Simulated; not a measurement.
## Phonons of LaSe (CsCl-type structure)

Method: PBEsol, scalar-relativistic; no spin polarisation; PAW, 420 eV, Gaussian smearing of 0.15 eV; PAW files: the program's generated set soft_2.

```
La Se
1.0
     3.65250    0.00000    0.00000
     0.00000    3.65250    0.00000
     0.00000    0.00000    3.65250
La Se
1 1
Direct
  0.00000 0.00000 0.00000
  0.50000 0.50000 0.50000
```

The start was a prototype's sites filled with these elements. The Crystallography Open Database lists the compound in space group Fm-3m (rock salt), so this is a trial structure.

Force constants come from finite displacements in a 2×2×2 supercell (the unit cell's 10×10×10 k-mesh, folded to it); the long-range dipole term is not included. Points in reciprocal vectors of this cell: Γ = (0.000, 0.000, 0.000), X = (0.000, 0.500, 0.000), M = (0.500, 0.500, 0.000), R = (0.500, 0.500, 0.500).

Is the structure dynamically stable along this path, and where does the spectrum end?

Yes: no branch is imaginary beyond numerical noise. The highest frequency is 164 cm⁻¹, between Γ and X. Points that don't fit the supercell are interpolated.

Frequencies at the named points (cm⁻¹, imaginary ones negative):
```
point                 ω (cm⁻¹)
    Γ        0 0 0 138 138 138
    X    78 78 123 123 160 161
    M   82 110 116 116 150 150
    R  143 143 143 148 148 148
```

What does the harmonic approximation give for the vibrational free energy, entropy and heat capacity?

Zero-point energy 22.5 meV/atom.
```tsv
T (K)	F_vib (meV/atom)	S (J/K per mole of atoms)	C_V (J/K per mole of atoms)
100	16.8	15.0	19.4
200	-7.2	30.0	23.4
300	-43.6	39.7	24.2
400	-88.6	46.7	24.5
500	-140.0	52.2	24.7
600	-196.5	56.7	24.8
700	-257.3	60.5	24.8
800	-321.8	63.9	24.8
900	-389.6	66.8	24.9
1000	-460.2	69.4	24.9
```

The highest mode, 164 cm⁻¹, is worth 240 K. At 300 K the heat capacity has reached 97 % of the classical limit 3R = 24.9 J/K per mole of atoms, since all modes lie under k_BT.

The crystal is a metal or nearly so; low and unstable modes depend on mesh and smearing.

Cost: 24 s on 4 threads of AMD EPYC 9R45 96-Core Processor (Zen 5), with other jobs on the host, peak memory 1.9 GiB.

These numbers lack spin–orbit coupling.
